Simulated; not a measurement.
# InP3 under strain: ¹¹⁵In nuclear quadrupole resonance

Cell: a COD entry, relaxed with PBE at fixed cell and then changed (z compressed by 2 %, ions relaxed).

```yaml
crystal:
  lattice:
    - [3.72450, 2.15034, 3.22910]
    - [-3.72450, 2.15034, 3.22910]
    - [0.00000, -4.30068, 3.22910]
  atoms:
    - { symbol: In, position: [0.27662, 0.27662, 0.27662] }
    - { symbol: In, position: [0.72338, 0.72338, 0.72338] }
    - { symbol: P, position: [0.79422, 0.23960, 0.79422] }
    - { symbol: P, position: [0.79422, 0.79422, 0.23960] }
    - { symbol: P, position: [0.23960, 0.79422, 0.79422] }
    - { symbol: P, position: [0.20578, 0.76040, 0.20578] }
    - { symbol: P, position: [0.76040, 0.20578, 0.20578] }
    - { symbol: P, position: [0.20578, 0.20578, 0.76040] }
```

Sites (sets of like atoms) are named by element and the number of their first atom in this list.

The numbers come from a DFT calculation (PBE, plane waves and PAW, scalar-relativistic, 420 eV cutoff, Γ-centred 9×9×9 k-points, Fermi–Dirac smearing 0.05 eV).

¹¹⁵In: I = 9/2, Q = 772.0 mb (year-2017 value). Static lattice, zero field.

Question: Predict the zero-field ¹¹⁵In lines of each site.

Answer: For I = 9/2 and η = 0 the lines are |C_Q|/24 times 1, 2, 3 and 4; η shifts the lowest up most.

```csv
site,atoms,V_zz (10²¹ V/m²),C_Q (MHz),η,line frequencies (MHz)
In,"1, 2",5.85,109,0.00,"4.55, 9.10, 13.7, 18.2"
```

Question: And for ¹¹³In (I = 9/2, Q = 761.0 mb) on In?

Answer: C_Q scales with Q to 108 MHz, with lines at 4.49, 8.97, 13.5, 17.9 MHz.

An axis of threefold or higher order runs through In, so V_zz lies along it and η is zero.

With no gap above 0.1 eV, as in a metal, the gradients can converge slowly in k. Without spin–orbit coupling (the program notes it for In) the gradients can shift by some per cent, and by up to a factor of two, as the program warns.

Run time: the run behind this (8 atoms in its input) needed 63 s on one thread of Intel Xeon Platinum 8488C (Sapphire Rapids), with a peak memory of 0.75 GiB. Launch command: `dft run input.yaml --threads 1 --pin off --max-ram 3072MiB --backend cpu --events-out ev --progress --plain --runs-dir out`. The host was shared, and the program was a development build.
